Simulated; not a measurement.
7 guesses for BeS4 and where they end

Computed with DFT PBE, scalar-relativistic, plane waves, PAW. Settings: cutoff 420 eV, Γ-centred meshes spaced at most about 0.3 Å⁻¹, and about 0.25 Å⁻¹ or finer for metals (2π included), Gaussian smearing. No spin polarisation in the final relaxations.

Each guess was relaxed in cell and atoms at zero pressure, within the symmetry of its start. These are static total energies at zero pressure. Coordination counts S atoms around Be (those within 1.25 times the shortest such distance or 1.15 times the sum of covalent radii; a plus sign parts nearer from farther groups; the shortest distance is added where it exceeds 1.18 times the sum of covalent radii).

| guess | made from | start group | V start (Å³/atom) | end group | V end (Å³/atom) | coordination at the end | gap on mesh (eV) | E over the lowest end (meV/atom) |
| --- | --- | --- | --- | --- | --- | --- | --- | --- |
| 1 | random cell | P4mm | 31.4 | P4/mmm | 17.1 | Be 8 from 2.4 Å | 0 | 92 |
| 2 | SiF4 type | I-43m | 26.2 | I-43m | 16.9 | Be 4+4 | 0 | 350 |
| 3 | PbF4 type | I4/mmm | 19.0 | I4/mmm | 15.0 | Be 6 | 0 | 204 |
| 4 | OsCl4 type | Cmmm | 18.4 | Cmmm | 28.0 | Be 4 | 0 | 0 |
| 5 | CrGa4 type | Im-3m | 20.8 | Im-3m | 16.7 | Be 8 from 2.4 Å | 0 | 378 |
| 6 | random cell | P6/mmm | 19.8 | P6/mmm | 22.1 | Be 12 from 3.3 Å | 0 | 537 |
| 7 | YbGa4 type | C2/m | 21.0 | ? | ? | ? | ? | ? |

Guess 7 as it starts:

```yaml
crystal:
  lattice:
    - [3.12246, -3.09437, 0.00000]
    - [3.12246, 3.09437, 0.00000]
    - [-2.99365, 0.00000, 5.42809]
  atoms:
    - { symbol: Be, position: [0.00000, 0.00000, 0.00000] }
    - { symbol: S, position: [0.40511, 0.40511, 0.76928] }
    - { symbol: S, position: [0.59489, 0.59489, 0.23072] }
    - { symbol: S, position: [0.23220, 0.76780, 0.50000] }
    - { symbol: S, position: [0.76780, 0.23220, 0.50000] }
```

Question: Fill in the missing row: what does this guess relax into, and where does it rank?

Answer: It ends in space group C2/m (No. 12), with a = 7.388 Å, b = 4.905 Å, c = 6.292 Å, β = 106.5°, 21.9 Å³/atom and no gap. It lies 32 meV/atom over the lowest end, above guess 4 and below guess 1. Counting S atoms around Be, this end has Be 2 and the lowest (guess 4) has Be 4. This end and the lowest (guess 4) both hold S–S pairs.

```
Be S
1.0
     3.69405   -2.45254    0.00000
     3.69405    2.45254    0.00000
    -1.78239    0.00000    6.03460
Be S
1 4
Cartesian
  0.0000 0.0000 0.0000
  0.0910 0.0000 5.6478
  5.5147 0.0000 0.3868
  2.8029 0.9569 3.0173
  2.8029 -0.9569 3.0173
```

The zero of energy is the elements' standard structures at the same level; no fitted shifts are applied.

Question: Is the lowest end bound against the elements?

Answer: No: its formation energy is +0.19 eV/atom. A positive value: parting into the elements would lower its energy.

No dispersion correction is applied, so the spacing and binding between layers, chains or molecules are poorly described (Cmmm, C2/m, I-43m, P6/mmm), and this can change margins and order among such cells. A magnetic state wasn't ruled out in cells without spin, among them Cmmm, Im-3m. The reference form of S is held partly by dispersion forces, which this level lacks. Cells relaxed within their symmetry can be saddle points. A lower structure may well exist outside this small set. Some candidate types were left out of the draw beforehand, so a known form may be missing.

The two lowest ends give Be four or two S neighbours, while the crowded or very distant shells mostly cost more. This fits a small, strongly polarising cation that favours short, partly covalent bonds, usually four in a tetrahedron. The order isn't strict, however: guess 1, with eight long contacts, lies below six-coordinate guess 3.

Sulfur's valence probably matters as much. Be supplies only two electrons for four S atoms, so a closed-shell compound would need sulfur chains or a mixture of sulfide and elemental sulfur. In the relaxed guess 7, the S–S pairs are instead nearly as short as in a free S2 molecule and well separated from the other S atoms. Their π* levels are then probably only partly filled, which would help explain the missing gap.

The positive formation energy of the lowest end therefore says little against Be–S bonding itself, since zincblende BeS is a stable, wide-gap solid. It suggests that these small, symmetric cells miss the favourable bonding, and separation into BeS and sulfur is the more demanding test.

Time and hardware: 7 of the runs behind this (PBE cell relaxation; inputs of 5 atoms) needed 12 s to 4.5 min of wall time each (median 46 s), on one thread of Intel Xeon Platinum 8488C (Sapphire Rapids). Launch command: `dft run input.yaml --threads 1 --pin off --max-ram 2560MiB --backend cpu --events-out ev --progress --plain --runs-dir out`. The hosts were shared with other jobs. The program was a development build.
